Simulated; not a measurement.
# Relaxing AuBr

Method: DFT PBE, scalar-relativistic, plane waves, PAW. Cutoff 420 eV, Γ-centred k mesh, Gaussian smearing, no spin polarisation in the final step.

The start puts AuBr on the sites of a reported LiPd cell (P-6m2, No. 187), with Au in place of Li, Br in place of Pd, at a guessed volume.

```
CELL_PARAMETERS angstrom
3.53015 0.00000 0.00000
-1.76507 3.05720 0.00000
0.00000 0.00000 5.29331
ATOMIC_POSITIONS crystal
Au 0.66667 0.33333 0.00000
Br 0.00000 0.00000 0.50000
```

Cell and atoms relax at zero pressure; the relaxation can't lower the symmetry of the start. After a coarse first stage the cell is made exact in the group found at 0.06 Å.

Energies over the elements count from the elements' standard structures at the same level, with no empirical corrections.

(1) Describe the relaxed structure.

(2) What are its volume, energy, density and gap?

## Answers

(1) It keeps P-6m2 (No. 187), but not the shape of the type it started on. The result has the tungsten carbide structure. Conventional cell: a = 3.921 Å, c = 3.723 Å. Around Au lie 6 Br at 2.93 Å; Br has 6 Au at 2.93 Å.

```cif
data_structure
_symmetry_space_group_name_H-M 'P-6m2'
_symmetry_Int_Tables_number 187
_cell_length_a 3.9209
_cell_length_b 3.9209
_cell_length_c 3.7234
_cell_angle_alpha 90.000
_cell_angle_beta 90.000
_cell_angle_gamma 120.000
_cell_volume 49.57
loop_
_atom_site_label
_atom_site_type_symbol
_atom_site_symmetry_multiplicity
_atom_site_Wyckoff_symbol
_atom_site_fract_x
_atom_site_fract_y
_atom_site_fract_z
_atom_site_occupancy
Au1 Au 1 e 0.66667 0.33333 0.00000 1
Br1 Br 1 b 0.00000 0.00000 0.50000 1
```

(2) The volume per atom is 24.79 Å³. The density is 9.27 g/cm³ and the energy over the elements is 0.31 eV/atom. The gap on the 18×18×14 mesh is 0 eV (a metal).

The final run used a 18×18×14 mesh on its 2-atom cell and 0.10 eV smearing. For metals, differences of a few meV/atom aren't resolved. Spin–orbit coupling is left out. A structure relaxed within its symmetry needn't be a true minimum.

Cost: 3 runs of about 1.1 core-minutes in all, on Intel Xeon 6975P-C (Granite Rapids) (shared hosts).